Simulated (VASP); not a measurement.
# NaF in VASP: relaxation of the atoms with PBE

Aim: the relaxation of the atoms of NaF with PBE.

All numbers are computed with VASP 6.6.1; they aren't measurements. Logs are shortened: lines on timing, memory, paths and dates and some standing lists are left out, and cuts for length are marked.

## 1. The slab as given

The cell holds a slab with vacuum, 4 atoms: a = 3.319 Å, b = 3.319 Å, c = 16.347 Å, α = 90.00°, β = 90.00°, γ = 90.00°.

The cell was built by a generator and needn't be a form met in nature.

## 2. Relaxation of the atoms, PBE

Input file INCAR:

```
  PREC = Accurate
  ENCUT = 520
  EDIFF = 1E-7
  ISMEAR = 0
  SIGMA = 0.03
  LREAL = False
  LASPH = True
  NELM = 120
  ALGO = Fast
  ISIF = 2
  LWAVE = False
  LCHARG = False
  LDIPOL = True
  IDIPOL = 3
  DIPOL = 0.5 0.5 0.500
  GGA = PE
  IBRION = 2
  NSW = 90
  EDIFFG = -0.01
  KPAR = 2
```

Input file KPOINTS:

```
Automatic mesh
0
Gamma
  8 8 1
```

Input file POSCAR:

```
NaF
1.0
    3.3190602400      0.0000000000      0.0000000000
    0.0000000000      3.3190602400      0.0000000000
    0.0000000000      0.0000000000     16.3469300000
Na F
2 2
Direct
    0.0000000000      0.0000000000      0.4282149600
    0.5000000000      0.5000000000      0.5717850400
    0.5000000000      0.5000000000      0.4282149600
    0.0000000000      0.0000000000      0.5717850400
```

Potentials or basis: VASP PAW PBE potentials, release 64 (Na_pv, F).

Run with:

```console
cat potpaw_PBE.64/Na_pv/POTCAR potpaw_PBE.64/F/POTCAR > POTCAR
mpirun -np 2 vasp_std > vasp.out
```

OUTCAR:

```text
PREC = Accurate
   ENCUT = 520
   EDIFF = 1E-7
   ISMEAR = 0
   LREAL = False
   LASPH = True
   NELM = 120
   ISIF = 2
   GGA = PE
   IBRION = 2
   NSW = 90
   EDIFFG = -0.01

 ion  position               nearest neighbor table
   1  0.000  0.000  0.428-   3 2.35   3 2.35   3 2.35   3 2.35   4 2.35
   2  0.500  0.500  0.572-   4 2.35   4 2.35   4 2.35   4 2.35   3 2.35
   3  0.500  0.500  0.428-   1 2.35   1 2.35   1 2.35   1 2.35   2 2.35
   4  0.000  0.000  0.572-   2 2.35   2 2.35   2 2.35   2 2.35   1 2.35

  LATTYP: Found a simple tetragonal cell.
 ALAT       =     3.3190602400
 C/A-ratio  =     4.9251682157

  Lattice vectors:

 A1 = (   3.3190602400,   0.0000000000,   0.0000000000)
 A2 = (   0.0000000000,   3.3190602400,   0.0000000000)
 A3 = (   0.0000000000,   0.0000000000,  16.3469300000)

Analysis of symmetry for initial positions (statically):
=====================================================================
 Subroutine PRICEL returns:
 Original cell was already a primitive cell.

 Routine SETGRP: Setting up the symmetry group for a
 simple tetragonal supercell.

 Subroutine GETGRP returns: Found 16 space group operations
 (whereof  8 operations were pure point group operations)
 out of a pool of 16 trial point group operations.

The static configuration has the point symmetry C_4v.
 The point group associated with its full space group is D_4h.

Analysis of symmetry for dynamics (positions and initial velocities):
=====================================================================
 Subroutine PRICEL returns:
 Original cell was already a primitive cell.

 Routine SETGRP: Setting up the symmetry group for a
 simple tetragonal supercell.

 Subroutine GETGRP returns: Found 16 space group operations
 (whereof  8 operations were pure point group operations)
 out of a pool of 16 trial point group operations.

The dynamic configuration has the point symmetry C_4v.
 The point group associated with its full space group is D_4h.

 Subroutine INISYM returns: Found 16 space group operations
 (whereof  8 operations are pure point group operations),
 and found     1 'primitive' translations

----------------------------------------------------------------------------------------

                                     Primitive cell

  volume of cell :     180.0804

  direct lattice vectors                    reciprocal lattice vectors
     3.319060240  0.000000000  0.000000000     0.301290103  0.000000000  0.000000000
     0.000000000  3.319060240  0.000000000     0.000000000  0.301290103  0.000000000
     0.000000000  0.000000000 16.346930000     0.000000000  0.000000000  0.061173566

  length of vectors
     3.319060240  3.319060240 16.346930000     0.301290103  0.301290103  0.061173566

  position of ions in fractional coordinates (direct lattice)
     0.000000000  0.000000000  0.428214960
     0.500000000  0.500000000  0.571785040
     0.500000000  0.500000000  0.428214960
     0.000000000  0.000000000  0.571785040

  ion indices of the primitive-cell ions
   primitive index   ion index
                 1           1
                 2           2
                 3           3
                 4           4

----------------------------------------------------------------------------------------

 KPOINTS: Automatic mesh

Automatic generation of k-mesh.
 Grid dimensions read from file:
 generate k-points for:    8    8    1

 Generating k-lattice:

  Cartesian coordinates                     Fractional coordinates (reciprocal lattice)
     0.037661263  0.000000000  0.000000000     0.125000000  0.000000000  0.000000000
     0.000000000  0.037661263  0.000000000     0.000000000  0.125000000  0.000000000
     0.000000000  0.000000000  0.061173566     0.000000000  0.000000000  1.000000000

  Length of vectors
     0.037661263  0.037661263  0.061173566

  Shift w.r.t. Gamma in fractional coordinates (k-lattice)
     0.000000000  0.000000000  0.000000000

 Subroutine IBZKPT returns following result:
 ===========================================

 Found     15 irreducible k-points:

 Following reciprocal coordinates:
            Coordinates               Weight
  0.000000  0.000000  0.000000      1.000000
  0.125000  0.000000  0.000000      4.000000
  0.250000  0.000000  0.000000      4.000000
  0.375000  0.000000  0.000000      4.000000
  0.500000  0.000000  0.000000      2.000000
  0.125000  0.125000  0.000000      4.000000
  0.250000  0.125000  0.000000      8.000000
  0.375000  0.125000  0.000000      8.000000
  0.500000  0.125000  0.000000      4.000000
  0.250000  0.250000  0.000000      4.000000
  0.375000  0.250000  0.000000      8.000000
  0.500000  0.250000  0.000000      4.000000
  0.375000  0.375000  0.000000      4.000000
  0.500000  0.375000  0.000000      4.000000
  0.500000  0.500000  0.000000      1.000000
   k-points           NKPTS =     15   k-points in BZ     NKDIM =     15   number of bands    NBANDS=     18
   number of dos      NEDOS =    301   number of ions     NIONS =      4
   total plane-waves  NPLWV =  98784
   dimension x,y,z NGX =    28 NGY =   28 NGZ =  126
   dimension x,y,z NGXF=    56 NGYF=   56 NGZF=  252
   ions per type =               2   2
   NGX,Y,Z   is equivalent  to a cutoff of  14.02, 14.02, 12.81 a.u.
   NGXF,Y,Z  is equivalent  to a cutoff of  28.05, 28.05, 25.63 a.u.
 SYSTEM =  unknown system
   PREC   = accura    normal or accurate (medium, high low for compatibility)
   ISTART =      0    job   : 0-new  1-cont  2-samecut
   ICHARG =      2    charge: 1-file 2-atom 10-const
   ISPIN  =      1    spin polarized calculation?
   LNONCOLLINEAR =      F non collinear calculations
   LSORBIT =      F    spin-orbit coupling
   LASPH  =      T    aspherical Exc in radial PAW
   ENCUT  =  520.0 eV  38.22 Ry    6.18 a.u.   6.17  6.17 30.39*2*pi/ulx,y,z
   NELM   =    120;   NELMIN=  2; NELMDL= -5     # of ELM steps
   EDIFF  = 0.1E-06   stopping-criterion for ELM
   LREAL  =      F    real-space projection
   EDIFFG = -.1E-01   stopping-criterion for IOM
   NSW    =     90    number of steps for IOM
   IBRION =      2    ionic relax: 0-MD 1-quasi-New 2-CG
   NFREE  =      1    steps in history (QN), initial steepest desc. (CG)
   ISIF   =      2    stress and relaxation
   ISYM   =      2    0-nonsym 1-usesym 2-fastsym
   POTIM  = 0.5000    time-step for ionic-motion
   TEBEG  =    0.0;   TEEND  =   0.0 temperature during run
   PSTRESS=    0.0 pullay stress
   NELECT =      28.0000    total number of electrons
   NUPDOWN=      -1.0000    fix difference up-down
   EMIN   =  10.00;   EMAX   =-10.00  energy-range for DOS
   EFERMI =   0.00;   METHOD = LEGACY
   ISMEAR =     0;   SIGMA  =   0.03  broadening in eV -4-tet -1-fermi 0-gaus
   EFERMI_NEDOS =   21; number of points for ismear=-14 and -15
   IALGO  =     68    algorithm
   IMIX   =      4    mixing-type and parameters
     AMIX     =   0.40;   BMIX     =  1.00
     AMIX_MAG =   1.60;   BMIX_MAG =  1.00
  volume/ion in A,a.u.               =      45.02       303.81
  Fermi-wavevector in a.u.,A,eV,Ry     =   0.880316  1.663556 10.543924  0.774957
  Thomas-Fermi vector in A             =   2.000660
   LORBIT       =      0    0 simple, 1 ext, 2 COOP (PROOUT), +10 PAW based schemes
   GGA     = PE    functional components
   LHFCALC =     F    Hartree Fock is set to
   AEXX    =    0.0000 exact exchange contribution
   IVDW    =     0    specifies the selected vdW correction
   LEPSILON=     F    determine dielectric tensor
   LRPA    =     F    only Hartree local field effects (RPA)
 conjugate gradient relaxation of ions
 non-spin polarized calculation
 RMM-DIIS sequential band-by-band and
 Gauss-broadening in eV      SIGMA  =   0.03
  energy-cutoff  :      520.00
  volume of cell :      180.08
 maximum number of plane-waves:      4876
 NGX is ok and might be reduce to    28
   NGX = 13   NGY = 13   NGZ = 61

--------------------------------------- Ionic step        1  -------------------------------------------

 number of electron      28.0000029 magnetization

 Free energy of the ion-electron system (eV)
  ---------------------------------------------------
  ext. energy  EPLUGINS =         0.00000000
  ---------------------------------------------------
  free energy    TOTEN  =       -16.76640653 eV

  energy without entropy =      -16.76640653  energy(sigma->0) =      -16.76640653

------------------------ aborting loop because EDIFF is reached ----------------------------------------

  FORCE on cell =-STRESS in cart. coord.  units (eV):
  Direction    XX          YY          ZZ          XY          YZ          ZX
  --------------------------------------------------------------------------------------
  -------------------------------------------------------------------------------------
  Total       -1.1335976     -1.1335976     -0.1119295      0.0000000      0.0000000      0.0000000
  in kB      -10.0856297    -10.0856297     -0.9958383      0.0000000      0.0000000      0.0000000
  external PRESSURE =      -7.0556992 kB  Pullay stress =       0.0000000 kB
[... 57 lines left out ...]
  FREE ENERGIE OF THE ION-ELECTRON SYSTEM (eV)
  ---------------------------------------------------
  free  energy   TOTEN  =       -16.7675008476 eV

  energy  without entropy=      -16.7675008476  energy(sigma->0) =      -16.76750085

 dipolmoment           0.000000      0.000000      0.000000 electrons x Angstroem

--------------------------------------- Ionic step        3  -------------------------------------------

 number of electron      28.0000010 magnetization

 dipolmoment           0.000000      0.000000     -0.000000 electrons x Angstroem

 Free energy of the ion-electron system (eV)
  ---------------------------------------------------
  ext. energy  EPLUGINS =         0.00000000
  ---------------------------------------------------
  free energy    TOTEN  =       -16.76882272 eV

  energy without entropy =      -16.76882272  energy(sigma->0) =      -16.76882272

 E-fermi :  -5.2926     XC(G=0):  -3.2046

 val. band max:       -5.4433543311   @ k =   0.0000   0.0000   0.0000
 cond. band min:       0.0380223994   @ k =   0.0000   0.0000   0.0000
 fundamental gap:      5.4813767305
 Fermi energy:        -5.2925746196

 k-point     1 :       0.0000    0.0000    0.0000
  band No.  band energies     occupation
      1     -25.0826      2.00000
      2     -25.0249      2.00000
      3     -24.9043      2.00000
      4     -24.9043      2.00000
      5     -24.8801      2.00000
      6     -24.8801      2.00000
[... 304 lines left out ...]
     17       6.8804      0.00000
     18       6.8806      0.00000

------------------------ aborting loop because EDIFF is reached ----------------------------------------

 vacuum level on the upper side and lower side of the slab       (xc-potential included)        -0.008        -0.008

  FORCE on cell =-STRESS in cart. coord.  units (eV):
  Direction    XX          YY          ZZ          XY          YZ          ZX
  --------------------------------------------------------------------------------------
  -------------------------------------------------------------------------------------
  Total       -1.1264213     -1.1264213     -0.1000917      0.0000000      0.0000000      0.0000000
  in kB      -10.0217819    -10.0217819     -0.8905172      0.0000000      0.0000000      0.0000000
  external PRESSURE =      -6.9780270 kB  Pullay stress =       0.0000000 kB
[... 19 lines left out ...]
  FREE ENERGIE OF THE ION-ELECTRON SYSTEM (eV)
  ---------------------------------------------------
  free  energy   TOTEN  =       -16.7688227235 eV

  energy  without entropy=      -16.7688227235  energy(sigma->0) =      -16.76882272

 reached required accuracy - stopping structural energy minimisation

 vacuum level on the upper side and lower side of the slab         1.319         1.319
```

Wall time 2.1 min (2 MPI ranks of Intel Xeon Platinum 8488C (Sapphire Rapids), shared host); peak memory 0.31 GiB.

Results:

```
Free energy               : -16.7688 eV
Energy gained by relaxing : 0.6 meV/atom
Ionic steps               : 3
Band gap on the k mesh    : 5.48 eV, direct
```

Forces on the atoms (eV/Å):
```
Na   0.000  0.000  0.003
Na   0.000  0.000 -0.003
F    0.000  0.000  0.002
F    0.000  0.000 -0.002
```

Step by step:
```csv
step,energy change (eV),largest force (eV/Å),pressure (GPa)
1,0.0000,0.0866,-0.71
2,-0.0011,0.0646,-0.71
3,-0.0024,0.0027,-0.70
```

Final structure:
```xyz
4
Lattice="3.3191 0.0000 0.0000 0.0000 3.3191 0.0000 0.0000 0.0000 16.3469" Properties=species:S:1:pos:R:3 pbc="T T T"
Na    0.0000    0.0000    7.0160
Na    1.6595    1.6595    9.3309
F     1.6595    1.6595    6.9863
F     0.0000    0.0000    9.3607
```

Levels at points of the mesh, in eV from the valence-band top:
```tsv
k point	band 11	band 12	band 13	band 14	band 15	band 16	band 17	band 18
(0.00, 0.00, 0.00)	-0.19	-0.19	0.00	0.00	5.48	6.07	7.00	8.46
(0.50, 0.00, 0.00)	-0.24	-0.24	-0.13	-0.13	9.02	9.02	9.33	9.33
(0.50, 0.50, 0.00)	-0.52	-0.52	-0.20	-0.20	11.69	11.69	12.32	12.32
```
